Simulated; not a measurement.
This is a relaxation of cell and atoms with a PAW code on an ordered 8-atom cell of Al3InN4 on the wurtzite lattice (Cm); the level of theory is PBE. The starting cell was estimated from covalent radii.

```yaml
crystal:
  lattice:
    - [5.5770035491, -1.5085794953, 0.0]
    - [5.5770035491, 1.5085794953, 0.0]
    - [-2.4484245782, 0.0, 4.6168129927]
  atoms:
    - { symbol: Al, position: [0.0, 0.0, 0.3333333333] }
    - { symbol: Al, position: [0.25, 0.25, 0.9166666667] }
    - { symbol: "N", position: [0.8125, 0.8125, 0.1458333333] }
    - { symbol: "N", position: [0.0625, 0.0625, 0.7291666667] }
    - { symbol: Al, position: [0.5, 0.5, 0.8333333333] }
    - { symbol: In, position: [0.75, 0.75, 0.4166666667] }
    - { symbol: "N", position: [0.3125, 0.3125, 0.6458333333] }
    - { symbol: "N", position: [0.5625, 0.5625, 0.2291666667] }
kpoints:
  mp_grid: { grid: [8, 8, 6] }
hamiltonian:
  xc: pbe
scf:
  occupations: { method: fermi_dirac, width: 0.02 }
relax:
  f_tol: 0.005
  cell: {}
```

The trajectory has 11 recorded frames, each with fractional positions and then forces in eV/Å along x, y and z. Some frames, the last among them, repeat a geometry solved again on a basis re-selected at its cell; pressure is positive in compression.

Step 1: energy 0.0 meV/atom from step 1, largest force component 7.986 eV/Å, pressure +61.94 GPa; a = 5.777 Å, b = 5.777 Å, c = 5.226 Å, α = 116.89°, β = 116.89°, γ = 30.27°
```
Al 0.0000 0.0000 0.3333    -0.057   0.000  -0.453
Al 0.2500 0.2500 0.9167     0.881   0.000   0.061
N  0.8125 0.8125 0.1458     4.846   0.000  -4.775
N  0.0625 0.0625 0.7292    -0.057   0.000  -0.065
Al 0.5000 0.5000 0.8333    -0.305   0.000   0.262
In 0.7500 0.7500 0.4167    -0.014   0.000   0.282
N  0.3125 0.3125 0.6458     1.033   0.000   7.986
N  0.5625 0.5625 0.2292    -6.328   0.000  -3.298
```

Step 2: energy -472.8 meV/atom from step 1, largest force component 1.537 eV/Å, pressure +15.74 GPa; a = 5.998 Å, b = 5.998 Å, c = 5.454 Å, α = 117.04°, β = 117.04°, γ = 30.52°
```
Al 0.9964 0.9964 0.3310     0.096   0.000  -0.289
Al 0.2507 0.2507 0.9157     0.612   0.000   0.039
N  0.8126 0.8126 0.1266     0.541   0.000  -0.898
N  0.0632 0.0632 0.7271     0.026   0.000   0.013
Al 0.5059 0.5059 0.8379    -0.487   0.000   0.045
In 0.7490 0.7490 0.4173    -0.004   0.000   0.059
N  0.3231 0.3231 0.6754     0.235   0.000   1.537
N  0.5489 0.5489 0.2190    -1.019   0.000  -0.506
```

Step 3: energy -513.8 meV/atom from step 1, largest force component 0.476 eV/Å, pressure +4.24 GPa; a = 6.092 Å, b = 6.092 Å, c = 5.562 Å, α = 116.72°, β = 116.72°, γ = 30.35°
```
Al 0.9947 0.9947 0.3287     0.102   0.000  -0.118
Al 0.2518 0.2518 0.9152     0.223   0.000   0.024
N  0.8118 0.8118 0.1231     0.197   0.000  -0.264
N  0.0640 0.0640 0.7255    -0.055   0.000   0.031
Al 0.5061 0.5061 0.8392    -0.190   0.000  -0.012
In 0.7487 0.7487 0.4185     0.012   0.000   0.074
N  0.3260 0.3260 0.6830     0.059   0.000   0.476
N  0.5468 0.5468 0.2167    -0.348   0.000  -0.211
```

Q: How does the relaxation go on, and where does it end?

A:
Step 4: energy -517.6 meV/atom from step 1, largest force component 0.092 eV/Å, pressure +0.39 GPa; a = 6.128 Å, b = 6.128 Å, c = 5.592 Å, α = 116.76°, β = 116.76°, γ = 30.43°
```
Al 0.9947 0.9947 0.3271     0.019   0.000  -0.036
Al 0.2526 0.2526 0.9164     0.053   0.000   0.021
N  0.8119 0.8119 0.1221     0.056   0.000  -0.063
N  0.0640 0.0640 0.7254    -0.047   0.000   0.012
Al 0.5057 0.5057 0.8383    -0.029   0.000   0.006
In 0.7488 0.7488 0.4197     0.047   0.000   0.051
N  0.3267 0.3267 0.6862    -0.006   0.000   0.045
N  0.5456 0.5456 0.2148    -0.092   0.000  -0.037
```

Step 5: energy -517.7 meV/atom from step 1, largest force component 0.017 eV/Å, pressure +0.03 GPa; a = 6.133 Å, b = 6.133 Å, c = 5.597 Å, α = 116.79°, β = 116.79°, γ = 30.41°
```
Al 0.9948 0.9948 0.3271     0.004   0.000   0.004
Al 0.2527 0.2527 0.9163    -0.004   0.000  -0.002
N  0.8121 0.8121 0.1213    -0.013   0.000   0.002
N  0.0636 0.0636 0.7258     0.006   0.000   0.003
Al 0.5055 0.5055 0.8387     0.009   0.000  -0.004
In 0.7491 0.7491 0.4196     0.017   0.000   0.009
N  0.3267 0.3267 0.6864    -0.017   0.000  -0.015
N  0.5454 0.5454 0.2148    -0.003   0.000   0.003
```

Step 6: energy -517.7 meV/atom from step 1, largest force component 0.008 eV/Å, pressure 0.00 GPa; a = 6.133 Å, b = 6.133 Å, c = 5.597 Å, α = 116.79°, β = 116.79°, γ = 30.42°
```
Al 0.9949 0.9949 0.3271     0.004   0.000  -0.002
Al 0.2527 0.2527 0.9163    -0.002   0.000   0.001
N  0.8121 0.8121 0.1213     0.000   0.000   0.001
N  0.0637 0.0637 0.7258    -0.003   0.000  -0.002
Al 0.5055 0.5055 0.8386    -0.002   0.000   0.004
In 0.7492 0.7492 0.4197    -0.002   0.000  -0.003
N  0.3266 0.3266 0.6863     0.008   0.000   0.001
N  0.5454 0.5454 0.2149    -0.002   0.000   0.000
```

Step 7: energy -517.7 meV/atom from step 1, largest force component 0.001 eV/Å, pressure 0.00 GPa; a = 6.133 Å, b = 6.133 Å, c = 5.597 Å, α = 116.79°, β = 116.79°, γ = 30.42°
```
Al 0.9949 0.9949 0.3271     0.000   0.000   0.000
Al 0.2527 0.2527 0.9163    -0.001   0.000   0.000
N  0.8121 0.8121 0.1213     0.000   0.000   0.000
N  0.0637 0.0637 0.7258     0.000   0.000   0.000
Al 0.5055 0.5055 0.8386     0.000   0.000   0.000
In 0.7492 0.7492 0.4197     0.000   0.000   0.000
N  0.3266 0.3266 0.6863     0.000   0.000   0.000
N  0.5454 0.5454 0.2149     0.000   0.000   0.000
```

Step 8: energy -533.9 meV/atom from step 1, largest force component 0.009 eV/Å, pressure +1.70 GPa; a = 6.133 Å, b = 6.133 Å, c = 5.597 Å, α = 116.79°, β = 116.79°, γ = 30.42°
```
Al 0.9949 0.9949 0.3271    -0.001   0.000   0.003
Al 0.2527 0.2527 0.9163    -0.006   0.000  -0.001
N  0.8121 0.8121 0.1213    -0.006   0.000   0.009
N  0.0637 0.0637 0.7258     0.002   0.000   0.000
Al 0.5055 0.5055 0.8386     0.003   0.000  -0.002
In 0.7492 0.7492 0.4197    -0.002   0.000  -0.002
N  0.3266 0.3266 0.6863     0.001   0.000  -0.008
N  0.5454 0.5454 0.2149     0.009   0.000   0.001
```

Step 9: energy -534.2 meV/atom from step 1, largest force component 0.010 eV/Å, pressure +0.13 GPa; a = 6.148 Å, b = 6.148 Å, c = 5.613 Å, α = 116.76°, β = 116.76°, γ = 30.44°
```
Al 0.9950 0.9950 0.3270    -0.003   0.000  -0.007
Al 0.2527 0.2527 0.9165     0.000   0.000  -0.002
N  0.8121 0.8121 0.1213    -0.001   0.000   0.010
N  0.0636 0.0636 0.7258     0.002   0.000  -0.002
Al 0.5053 0.5053 0.8385     0.001   0.000   0.009
In 0.7493 0.7493 0.4198     0.002   0.000   0.002
N  0.3264 0.3264 0.6861    -0.001   0.000  -0.008
N  0.5455 0.5455 0.2149     0.001   0.000  -0.002
```

Step 10: energy -534.2 meV/atom from step 1, largest force component 0.003 eV/Å, pressure 0.00 GPa; a = 6.151 Å, b = 6.151 Å, c = 5.616 Å, α = 116.78°, β = 116.78°, γ = 30.43°
```
Al 0.9949 0.9949 0.3270     0.000   0.000  -0.003
Al 0.2527 0.2527 0.9164     0.000   0.000   0.000
N  0.8121 0.8121 0.1215     0.000   0.000   0.001
N  0.0636 0.0636 0.7258     0.000   0.000   0.001
Al 0.5053 0.5053 0.8386     0.001   0.000   0.001
In 0.7494 0.7494 0.4198     0.000   0.000   0.000
N  0.3264 0.3264 0.6861    -0.001   0.000   0.001
N  0.5455 0.5455 0.2149     0.000   0.000   0.000
```

Step 11: energy -534.5 meV/atom from step 1, largest force component 0.003 eV/Å, pressure +0.01 GPa; a = 6.151 Å, b = 6.151 Å, c = 5.616 Å, α = 116.78°, β = 116.78°, γ = 30.43°
```
Al 0.9949 0.9949 0.3270     0.000   0.000  -0.003
Al 0.2527 0.2527 0.9164     0.000   0.000   0.000
N  0.8121 0.8121 0.1215     0.000   0.000   0.001
N  0.0636 0.0636 0.7258     0.000   0.000   0.001
Al 0.5053 0.5053 0.8386     0.001   0.000   0.001
In 0.7494 0.7494 0.4198     0.000   0.000   0.000
N  0.3264 0.3264 0.6861    -0.001   0.000   0.001
N  0.5455 0.5455 0.2149     0.000   0.000   0.000
```

The walk took 9 steps, besides SCFs solved again on a fresh basis, and changed the volume by +22.5 %. The last SCF, on a fresh basis, lies 535 meV an atom below the first. Final cell: space group Cm (No. 8), monoclinic; conventional cell a = 11.870 Å, b = 3.228 Å, c = 5.616 Å, β = 117.8°, 11.89 Å³ an atom. Al is surrounded by 4 N at 1.92–1.99 Å; Al is surrounded by 4 N at 1.87–1.99 Å; N is surrounded by 3 Al at 1.92 Å and 1 In at 2.13 Å; N is surrounded by 4 Al at 1.97–1.99 Å; Al is surrounded by 4 N at 1.88–1.97 Å; In is surrounded by 4 N at 2.10–2.14 Å; N is surrounded by 2 Al at 1.87–1.88 Å and 2 In at 2.10 Å; N is surrounded by 3 Al at 1.93–1.94 Å and 1 In at 2.14 Å.

Run as `dft run input.yaml --threads 4 --pin off --max-ram 6451MiB --backend cpu --events-out ev --progress --plain --runs-dir out`.

Q: It ran on 4 threads of Arm Neoverse V1, with other jobs on the host. About how long did it take, and how much host memory at the peak?

A: About 65 s, with a peak of 0.59 GiB.

Note: simulated data, non-magnetic, for a generated structure that need not be the stable one.
